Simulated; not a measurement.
**RuF3 in the ReO3-type structure**

Level of theory: DFT, PBE, scalar-relativistic, collinear spin; plane waves to 420 eV with PAW datasets, Γ-centred 8×8×8 mesh, 0.05 eV Gaussian smearing; PAW files: the program's generated set soft_2.

```cif
data_structure
_symmetry_space_group_name_H-M 'Pm-3m'
_symmetry_Int_Tables_number 221
_cell_length_a 4.0278
_cell_length_b 4.0278
_cell_length_c 4.0278
_cell_angle_alpha 90.000
_cell_angle_beta 90.000
_cell_angle_gamma 90.000
_cell_volume 65.34
loop_
_atom_site_label
_atom_site_type_symbol
_atom_site_symmetry_multiplicity
_atom_site_Wyckoff_symbol
_atom_site_fract_x
_atom_site_fract_y
_atom_site_fract_z
_atom_site_occupancy
Ru1 Ru 1 a 0.00000 0.00000 0.00000 1
F1 F 3 d 0.50000 0.00000 0.00000 1
```

The start was a prototype's sites filled with these elements. The Crystallography Open Database lists the compound in space group R-3c, so this is a trial structure. The ideal cubic cell shuts out tilts of the octahedra, which such structures often take.

Magnetic state: ferromagnetic, site spin moments Ru 1.27; F 0.09 μB.

The cell above was scaled in volume, its shape and atoms being fixed by the lattice's symmetry. Energies are counted from the cell above.

The cell is relaxed to zero pressure at this level.

| V (Å³/atom) | ΔE (meV/atom) | P (GPa) | largest moment (μB) |
| --- | --- | --- | --- |
| 15.44 | 9.7 | 4.6 | 0.88 |
| 15.68 | 4.2 | 2.6 | 0.88 |
| 16.01 | 2.1 | 2.2 | 1.25 |
| 16.34 | 0.0 | 0.0 | 1.27 |
| 16.66 | 1.8 | -1.7 | 1.33 |
| 16.99 | 7.1 | -3.5 | 1.35 |
| 17.48 | 20.1 | -4.4 | 1.63 |
| 17.97 | 35.6 | -5.3 | 1.86 |

(1) Can a bulk modulus be trusted from these points?

Answer:

(1) No. The site moments jump between neighbouring points, so the points belong to different magnetic states and not to one curve.

The moment grows with the volume: wider spacing narrows the bands, and exchange then polarises them more fully.

The run wasn't fully tested for a lower electronic state. Site moments are of spin, integrated over atomic spheres. The moments were started parallel, and the real magnetic order may be another. The run is a metal.

Time and hardware: 8 of the runs behind this (inputs of 4 atoms) took 4 to 25 s of wall time each (median 5.5 s), on 2 threads of Arm Neoverse V2. Launch command: `dft run input.yaml --threads 2 --pin off --max-ram 2662MiB --backend cpu --events-out ev --progress --plain --runs-dir out`. The hosts were shared, so the times are rough. The program was a development build.
